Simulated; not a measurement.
**Structure search for HfPb3**

Theory: DFT PBE, scalar-relativistic, plane waves, PAW. Settings: cutoff 420 eV, Γ-centred meshes spaced at most about 0.3 Å⁻¹, and about 0.25 Å⁻¹ or finer for metals (2π included), Gaussian smearing. No spin polarisation.

Formation energies are uncorrected and refer to the elements' standard structures at the same level.

All energies are static (0 K, no zero-point motion). The comparison covers the computed candidates alone. These runs have no spin–orbit coupling, which can matter for Hf and Pb.

Invented guesses were relaxed alike, and ends that match in structure were merged. ΔE counts from the first row. Coordination counts all near atoms (those within 1.25 times the shortest distance at each site; a plus sign parts nearer from farther groups). The ends were matched against large subsets of the Crystallography Open Database and the Materials Project, so a missing match doesn't prove that a structure is unreported.

```csv
#,reached from,type and space group,atoms,Å³/atom,coordination,ΔE (meV/atom),gap on mesh (eV),in databases
1,Cu3Au (L1_2) type (Pm-3m),"Cu3Au (L1_2), Pm-3m (No. 221)",4,27.6,"Hf 12, Pb 12",0,0.00,no match
2,BiF3 (D0_3) type (Fm-3m),"BiF3 (D0_3), Fm-3m (No. 225)",4,28.4,"Hf 8+6, Pb 8+6",102,0.00,no match
3,random cell,Im-3m (No. 229),4,30.7,"Hf 6, Pb 6",156,0.00,no match
```

The lowest: Space group Pm-3m (No. 221), cubic, a = 4.796 Å. Around Hf lie 12 Pb at 3.39 Å; Pb has 4 Hf at 3.39 Å and 8 Pb at 3.39 Å. Its energy over the elements is +0.27 eV/atom. The separate elements lie lower, so it is unstable against them. An observed structure of this formula, if there is one, may be missing.

```xyz
4
Lattice="4.7961 0.0000 0.0000 0.0000 4.7961 0.0000 0.0000 0.0000 4.7961" Properties=species:S:1:pos:R:3 pbc="T T T"
Hf    0.0000    0.0000    0.0000
Pb    0.0000    2.3981    2.3981
Pb    2.3981    0.0000    2.3981
Pb    2.3981    2.3981    0.0000
```

The second: Space group Fm-3m (No. 225), cubic, a = 7.688 Å. Hf is surrounded by 8 Pb at 3.33 Å and 6 Pb at 3.84 Å; Pb on a site of symmetry m-3m has 8 Pb at 3.33 Å and 6 Hf at 3.84 Å; Pb on a site of symmetry -43m has 4 Hf at 3.33 Å, 4 Pb at 3.33 Å and 6 Pb at 3.84 Å. Counting all near atoms, the first has Hf 12, Pb 12 and the second has Hf 8+6, Pb 8+6. Cells relaxed within their symmetry can be saddle points.

```
Hf Pb
1.0
     0.00000    3.84421    3.84421
     3.84421    0.00000    3.84421
     3.84421    3.84421    0.00000
Hf Pb
1 3
Cartesian
  0.0000 0.0000 0.0000
  3.8442 3.8442 3.8442
  1.9221 1.9221 1.9221
  5.7663 5.7663 5.7663
```

Some structure types and database cells were kept out of the candidates from the start, so a known form may be missing.
